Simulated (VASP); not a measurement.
K3ClO:

```xyz
5
Lattice="5.1238 0.0000 0.0000 0.0000 5.1238 0.0000 0.0000 0.0000 5.1238" Properties=species:S:1:pos:R:3 pbc="T T T"
O     0.0000    0.0000    0.0000
Cl    2.5619    2.5619    2.5619
K     2.5619    0.0000    0.0000
K     0.0000    2.5619    0.0000
K     0.0000    0.0000    2.5619
```

The cell was built by a generator and needn't be a form met in nature.

```yaml
Program: VASP 6.6.1
Task: relaxation of cell and atoms
Functional: PBE
Potentials_or_basis: VASP PAW PBE potentials, release 64 (O, Cl, K_sv)
Cutoff: 600 eV
k_mesh: 5 × 5 × 5
Occupations: gaussian, width 0.0402 eV
Spin: no spin polarisation
```

At the start: pressure 1.3 GPa; volume 26.90 Å³/atom.

Task: Where does the relaxation end?

Result: Over 3 steps the energy falls by 6.4 meV/atom and the volume is 28.59 Å³/atom (+6.3 %); space group Pm-3m (No. 221, to 0.05 Å).

The path:
```csv
step,energy change (eV),largest force (eV/Å),pressure (GPa),volume (Å³)
1,0.0000,0.0000,1.33,134.52
2,-0.0257,0.0000,0.56,138.91
3,-0.0321,0.0000,-0.04,142.96
```

Final structure:
```
O Cl K
1.0
     5.22878    0.00000    0.00000
     0.00000    5.22878    0.00000
     0.00000    0.00000    5.22878
O Cl K
1 1 3
Direct
  0.00000 0.00000 0.00000
  0.50000 0.50000 0.50000
  0.50000 0.00000 0.00000
  0.00000 0.50000 0.00000
  0.00000 0.00000 0.50000
```

Run time: the PBE cell relaxation behind this (5 atoms in its input) took 60 s of wall time on one MPI rank of Intel Xeon 6975P-C (Granite Rapids). Launch command: `mpirun -np 1 vasp_std > vasp.out`. The host was shared with other jobs.
